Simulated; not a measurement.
Method: DFT PBE, scalar-relativistic, plane waves, PAW. The screen uses 420 eV, coarse Γ-centred meshes (up to 0.6 Å⁻¹ on the start cell), Gaussian smearing of 0.2 eV, tolerances of 0.08 eV/Å and 0.8 GPa and 16 steps at most, with the symmetry of each start kept. No spin polarisation. Energies are free energies per atom, good to about 0.1 eV/atom between metallic cells, end volumes are rough, and groups of ends are read at 0.1 Å.

Two unrelaxed guesses for Sn4Se3:

A.

```cif
data_structure
_symmetry_space_group_name_H-M 'Pm-3m'
_symmetry_Int_Tables_number 221
_cell_length_a 5.4234
_cell_length_b 5.4234
_cell_length_c 5.4234
_cell_angle_alpha 90.000
_cell_angle_beta 90.000
_cell_angle_gamma 90.000
_cell_volume 159.52
loop_
_atom_site_label
_atom_site_type_symbol
_atom_site_symmetry_multiplicity
_atom_site_Wyckoff_symbol
_atom_site_fract_x
_atom_site_fract_y
_atom_site_fract_z
_atom_site_occupancy
Sn1 Sn 1 b 0.50000 0.50000 0.50000 1
Sn2 Sn 3 d 0.50000 0.00000 0.00000 1
Se1 Se 3 c 0.50000 0.50000 0.00000 1
```

B.

```cif
data_structure
_symmetry_space_group_name_H-M 'Pm-3m'
_symmetry_Int_Tables_number 221
_cell_length_a 5.7300
_cell_length_b 5.7300
_cell_length_c 5.7300
_cell_angle_alpha 90.000
_cell_angle_beta 90.000
_cell_angle_gamma 90.000
_cell_volume 188.13
loop_
_atom_site_label
_atom_site_type_symbol
_atom_site_symmetry_multiplicity
_atom_site_Wyckoff_symbol
_atom_site_fract_x
_atom_site_fract_y
_atom_site_fract_z
_atom_site_occupancy
Sn1 Sn 1 a 0.00000 0.00000 0.00000 1
Sn2 Sn 3 c 0.50000 0.00000 0.50000 1
Se1 Se 3 d 0.50000 0.00000 0.00000 1
```

Problem. Which is lower as given, and which after relaxing?

Solution. As given, B is lower by 0.35 eV/atom. Relaxed, both fall into the same structure. A goes from Pm-3m at 22.8 Å³/atom to Pm-3m at 29.8 Å³/atom and gains 0.41 eV/atom. B goes from Pm-3m at 26.9 Å³/atom to Pm-3m at 30.3 Å³/atom and gains 0.06 eV/atom. The closest pair in A goes from Sn–Se at 2.71 Å to Sn–Se at 2.97 Å. The closest pair in B goes from Sn–Se at 2.87 Å to Sn–Se at 2.98 Å. At the end, in A: Sn on a site of symmetry m-3m has 6 Se at 2.97 Å; Sn on a site of symmetry 4/mmm is surrounded by 4 Se at 2.97 Å; Se is surrounded by 6 Sn at 2.97 Å.

Cost: of two of the runs behind this (PBE cell relaxation; inputs of 7 atoms), the shorter took 43 s of wall time and the longer 48 s, on one thread of Intel Xeon at 2.5 GHz (Skylake/Cascade Lake). Launch command: `dft run input.yaml --threads 1 --pin off --max-ram 2560MiB --backend cpu --events-out ev --progress --plain --runs-dir out`. The hosts were shared with other jobs. The program was a development build.
